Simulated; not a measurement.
# MoSe2: the band gap up the ladder of functionals

An exercise on one series of results from a longer session: the logs are not shown, and one member is left open.

Program: an electronic-structure code. PAW datasets, plane waves. These are computed values for a spin-unpolarised cell that may be hypothetical; none is a measurement.

## The cell

The cell was relaxed beforehand with r2SCAN+rVV10.

The sheet's in-plane cell has a = 3.306 Å, b = 3.306 Å (γ = 120.0°), and its outermost atoms lie 9.94 Å apart along the normal. Near Mo stand 6 Se at 2.53 Å; near Se stand 3 Mo at 2.53 Å.

Structure file:

```
CELL_PARAMETERS angstrom
3.30611 0.00000 0.00000
-1.65305 2.86317 0.00000
0.00000 0.00000 44.29545
ATOMIC_POSITIONS crystal
Mo 0.33333 0.66667 0.24124
Se 0.66667 0.33333 0.27863
Se 0.66667 0.33333 0.20385
Mo 0.33333 0.66667 0.39088
Se 0.00000 0.00000 0.42827
Se 0.00000 0.00000 0.35349
```
Periodic in the plane only; c spans the vacuum.

The first run:

input.yaml reads:

```yaml
crystal:
  lattice:
    - [3.3061091499, 0.0, 0.0]
    - [-1.653054575, 2.8631745115, 0.0]
    - [0.0, 0.0, 44.2954452752]
  atoms:
    - { symbol: Mo, position: [0.3333333333, 0.6666666667, 0.2412422928] }
    - { symbol: Se, position: [0.6666666667, 0.3333333333, 0.2786308371] }
    - { symbol: Se, position: [0.6666666667, 0.3333333333, 0.203847721] }
    - { symbol: Mo, position: [0.3333333333, 0.6666666667, 0.3908768749] }
    - { symbol: Se, position: [0.0, 0.0, 0.4282714467] }
    - { symbol: Se, position: [0.0, 0.0, 0.3534883306] }
  periodic: [true, true, false]
kpoints:
  mp_grid: { grid: [12, 12, 1] }
  band_path:
    path:
      - [0, 0, 0]
      - [0.5, 0, 0]
      - [0.3333333333333, 0.3333333333333, 0]
      - [0, 0, 0]
    npoints: 10
hamiltonian:
  xc: pbe
scf:
  occupations: { method: fermi_dirac, width: 0.02 }
  n_extra_bands: 5
output:
  forces: true
  stress: true
  eigenvalues: true
```

The run is started by

```
> dft run input.yaml --threads 4 --pin off --max-ram 5529MiB --backend cpu --events-out ev --progress --plain --runs-dir out
```

Steps of the session up to this table: Band structure with PBE; r2SCAN; Single point with HSE06; PBE+SOC; PBE0 at the same geometry; LDA at the same geometry; Hartree-Fock.

One table of the session follows, with a row left open; its other results are not shown here.

```
       level  gap (eV)
         PBE      1.27
      r2SCAN         ?
       HSE06      1.75
     PBE+SOC      1.25
        PBE0      2.42
         LDA      1.25
Hartree-Fock      5.32
```

Q: Estimate the row for r2SCAN from the others.

**Answer.** gap (eV): 1.35. In the column «gap (eV)» it lies between PBE (1.27) and HSE06 (1.75).

Meshes: PBE 12×12×1, r2SCAN 12×12×1, HSE06 6×6×1, PBE+SOC 12×12×1, PBE0 6×6×1, LDA 12×12×1, Hartree-Fock 6×6×1

The gap runs from 1.25 eV (LDA) to 5.32 eV (Hartree-Fock). Against HSE06, PBE is short by 0.48 eV, at 72 % of it, and r2SCAN 77 %. PBE0 lies 0.67 eV above HSE06, which differs from it by screening the long-range exchange. The levels disagree on whether the gap is direct.

To keep in mind: Warnings in the runs' records: stress scf threshold loose, stress exchange threshold loose, xc potential rough in thin density.

Cost: 7 timed runs behind this (inputs of 6 atoms) took 8.6 s to 5.4 min of wall time each (median 95 s), on 4 threads of Arm Neoverse V1. For example: LDA single point, 8.6 s; PBE band structure, 13 s; r2SCAN single point, 25 s; PBE0 single point, 3.8 min; HSE06 single point, 3.9 min. The times give a sense of scale, and aren't a controlled comparison. The hosts were shared, and the program was a development build.
